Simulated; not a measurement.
## CuCl (P6_3/mmc) at 2 levels of theory

One geometry, relaxed with PBE; plane waves with PAW potentials, scalar-relativistic. No spin polarisation. Gaps are the least over mesh and band path; pressure is positive in compression.

Space group P6_3/mmc (No. 194). a = 3.814 Å, b = 3.814 Å, c = 5.429 Å, α = 90.00°, β = 90.00°, γ = 120.00°
| atom | site | symmetry | x | y | z |
| --- | --- | --- | --- | --- | --- |
| Cu | 2a | -3m. | 0.0000 | 0.0000 | 0.0000 |
| Cl | 2c | -6m2 | 0.3333 | 0.6667 | 0.2500 |

```
level  cutoff (eV)   k mesh  gap (eV)  pressure (GPa)
  PBE          420  12×12×8      0.29             0.0
```

What comes out on the same cell with LDA?

| level | cutoff (eV) | k mesh | gap (eV) | pressure (GPa) |
| --- | --- | --- | --- | --- |
| LDA | 420 | 12×12×8 | 0.16 | -8.1 |

The structure comes from a generated guess; another structure or a mixture of phases may lie lower.

Time and hardware: 3 of the runs behind this (inputs of 4 atoms) needed 20 to 47 s of wall time each, on one thread of Arm Neoverse V2. The hosts were shared, so the times are rough. The program was a development build.
